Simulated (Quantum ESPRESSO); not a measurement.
Crystal: CuO.

```xyz
2
Lattice="2.6169 0.0000 0.0000 -1.3085 2.2663 0.0000 0.0000 0.0000 2.5528" Properties=species:S:1:pos:R:3 pbc="T T T"
Cu    0.0000    0.0000    0.0000
O     1.3085    0.7554    1.2764
```

Measurements of this composition are mostly on another form, of space group No. 15.

```yaml
Program: Quantum ESPRESSO 7.5
Task: phonons
Functional: LDA
Potentials_or_basis: GBRV 1.5 LDA
Cutoff: 762 eV
Density_cutoff: 6095 eV
k_mesh: 9 × 9 × 8
Occupations: cold, width 0.2 eV
Spin: no spin polarisation
Target_pressure: 50 GPa
Form_of_the_LDA_correlation: PZ81
Mixing_beta: 0.5
Most_SCF_iterations: 120
SCF_threshold: 4e-10 Ry
```

The cell and the atoms were relaxed first at 50 GPa, to 7.56 Å³/atom (a = 2.616 Å, b = 2.616 Å, c = 2.552 Å, α = 90.00°, β = 90.00°, γ = 120.00°), and the response was taken there.

```cif
data_structure
_symmetry_space_group_name_H-M 'P 1'
_symmetry_Int_Tables_number 1
_cell_length_a 2.6160
_cell_length_b 2.6160
_cell_length_c 2.5523
_cell_angle_alpha 90.000
_cell_angle_beta 90.000
_cell_angle_gamma 120.000
_cell_volume 15.13
loop_
_atom_site_label
_atom_site_type_symbol
_atom_site_fract_x
_atom_site_fract_y
_atom_site_fract_z
_atom_site_occupancy
Cu1 Cu 0.00000 0.00000 0.00000 1
O1 O 0.66667 0.33333 0.50000 1
```

Question: What is the highest optical frequency at the zone centre?

Answer: 527 cm⁻¹, a mode of symmetry A''2 (IR).

Optical modes at Γ, degenerate ones joined:
| cm⁻¹ | components | symmetry | active in |
| --- | --- | --- | --- |
| 145 | 2 | E' | IR and Raman |
| 527 | 1 | A''2 | IR |

Caveat: the mesh is thin for the phonons of a metal; the cell is more than 3 GPa from zero pressure, which shifts response properties; an odd number of electrons without spin polarisation forces a metal; a magnetic or distorted state may lie lower; the run has no spin polarisation.

The LDA phonon run behind this took 4.6 min on one thread of Intel Xeon 6975P-C (Granite Rapids). The host was shared with other jobs, which can slow a run.
